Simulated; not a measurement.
# V started on a Si site in β-Si3N4, 42 atoms, charge +1 (first site at 0.232, 0.406, 0.417 in fractions of the cell)

All numbers come from an electronic-structure code (PAW, plane waves, no spin–orbit coupling) at the single k point (¼, ¼, ¼) without its symmetry partners. The atoms were relaxed with PBEsol in a fixed cell; other functionals are single points on those atoms unless said otherwise. The valence top and gap of the host come from its small cell on a dense mesh, with the band extrema sought between the mesh points, lined up by the mean potential, PBEsol gap 4.19 eV, HSE06 gap 5.76 eV. The charge correction uses an assumed dielectric constant of 8.

Relaxed structure:

```
CELL_PARAMETERS angstrom
7.62472 0.00000 0.00000
-3.81236 6.60320 0.00000
0.00000 0.00000 8.73130
ATOMIC_POSITIONS crystal
Si 0.17116 0.76535 0.08304
Si 0.16841 0.77015 0.41684
Si 0.17111 0.76538 0.75070
Si 0.23247 0.40850 0.07914
Si 0.23216 0.40826 0.75443
Si 0.59312 0.82572 0.08275
Si 0.59728 0.82936 0.41694
Si 0.59305 0.82574 0.75114
Si 0.82522 0.23262 0.24670
Si 0.82502 0.23259 0.58704
Si 0.82561 0.23238 0.91690
Si 0.76618 0.59390 0.24938
Si 0.76621 0.59407 0.58424
Si 0.76574 0.59256 0.91679
Si 0.41068 0.16960 0.24808
Si 0.41042 0.16969 0.58541
Si 0.40666 0.17296 0.91678
V 0.23847 0.40359 0.41652
N 0.33261 0.66683 0.08468
N 0.33275 0.67262 0.41707
N 0.33243 0.66670 0.74922
N 0.66819 0.33430 0.25028
N 0.66798 0.33437 0.58336
N 0.66641 0.33278 0.91671
N 0.33046 0.02747 0.08279
N 0.32882 0.03162 0.41673
N 0.33067 0.02748 0.75076
N 0.97172 0.30030 0.08284
N 0.96872 0.29919 0.41697
N 0.97147 0.30026 0.75096
N 0.69686 0.66836 0.08345
N 0.69334 0.66565 0.41684
N 0.69699 0.66861 0.75026
N 0.67034 0.97077 0.24979
N 0.67024 0.97074 0.58406
N 0.66883 0.97010 0.91698
N 0.02725 0.69939 0.25022
N 0.02728 0.69954 0.58343
N 0.02720 0.69800 0.91684
N 0.30490 0.32847 0.24191
N 0.30381 0.32788 0.59141
N 0.30166 0.32983 0.91679
```

Chemical potentials μ are those of reference phases of the elements at zero temperature by the same functional (the usual solids, diamond for C, grey Sn, and the molecules H2, N2, O2, F2, Cl2, Br2 and S8).

```
functional  E(defect) − E(host) − Σ nμ + q·E_VBM (eV)  monopole (eV)  alignment (eV)  formation energy at E_F = VBM (eV)  moment (μB)                         wall time, shared host
    PBEsol                                       0.55           0.33            0.08                                0.96  0 (no spin)  11 s on 7 threads of Neoverse-V2 (relaxation)
```

(1) Estimate the formation energy and moment that HSE06 gives on these atoms.

HSE06 one-electron levels near the gap (the ten most localised at most), from the host's valence top, not corrected for the charge's images:

| level (eV) | spin | filling | atoms sharing it | element of the atom with most weight |
| --- | --- | --- | --- | --- |
| 2.65 | both | 0.00 | 2.1 | V |
| 3.06 | both | 0.00 | 2.4 | V |
| 3.81 | both | 0.00 | 3.4 | V |
| 4.10 | both | 0.00 | 3.0 | V |
| 4.41 | both | 0.00 | 3.0 | V |

All elements are taken at their own reference at once; growth conditions shift these energies, within the limits that competing phases set.

The runs had no spin; a d shell or close levels can favour a state with a moment.

One k point and a cell of this size can leave errors of several tenths of an eV in such numbers.

## Answers

(1) 0.08 eV at E_F = VBM (-0.37 eV before the monopole term 0.33 eV and the alignment 0.12 eV), moment 0 (no spin).
